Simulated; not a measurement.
The calculation used DFT PBE, scalar-relativistic, plane waves, PAW, and for the lanthanide a 4f-in-core norm-conserving potential. All cells share a 690 eV cutoff and Γ-centred k meshes spaced about 0.3 Å⁻¹ or finer (0.25 for metals, 2π included). No spin polarisation.

These are static total energies at zero pressure.

Two forms of Ho3N were relaxed alike.

A.

```
CELL_PARAMETERS angstrom
6.16772 0.00000 0.00000
-3.08386 5.34140 0.00000
0.00000 0.00000 5.86054
ATOMIC_POSITIONS crystal
Ho 0.00000 0.69462 0.75000
Ho 0.00000 0.30538 0.25000
Ho 0.69462 0.69462 0.25000
Ho 0.69462 0.00000 0.75000
Ho 0.30538 0.30538 0.75000
Ho 0.30538 0.00000 0.25000
N 0.00000 0.00000 0.50000
N 0.00000 0.00000 0.00000
```

B.

```
CELL_PARAMETERS angstrom
3.59154 0.00000 0.00000
-1.79577 3.11036 0.00000
0.00000 0.00000 9.22949
ATOMIC_POSITIONS crystal
Ho 0.66667 0.33333 0.47586
Ho 0.00000 0.00000 0.80027
Ho 0.33333 0.66667 0.10813
N 0.00000 0.00000 0.56437
```

Question: Which is lower in energy, and by how much?

Answer: A is lower, by 44 meV/atom. A has space group P6_3/mcm (No. 193), 24.1 Å³/atom and no gap on its mesh; B has space group P3m1 (No. 156), 25.8 Å³/atom and no gap. Counting Ho atoms around N (those within 1.25 times the shortest such distance or 1.15 times the sum of covalent radii), A has N 6 and B has N 4. The denser one is the lower, and pressure would at first widen the difference. Both come from trial cells of a structure search, whose lowest cell (I4/mmm, 22.2 Å³/atom) lies 29 meV/atom below the lower of the two.

Cells relaxed within their symmetry can be saddle points. Some candidate types were left out of the draw beforehand, so a known form may be missing.

The lanthanide is trivalent by construction, without f bands, f moments or other valences.

Time and hardware: 3 of the runs behind this (PBE cell relaxation; inputs of 4 to 8 atoms) took 1.9 to 5.1 min of wall time each, on one thread of Intel Xeon at 2.7 GHz. Launch command: `dft run input.yaml --threads 1 --pin off --max-ram 2816MiB --backend cpu --events-out ev --progress --plain --runs-dir out`. The hosts were shared, and the program was a development build.
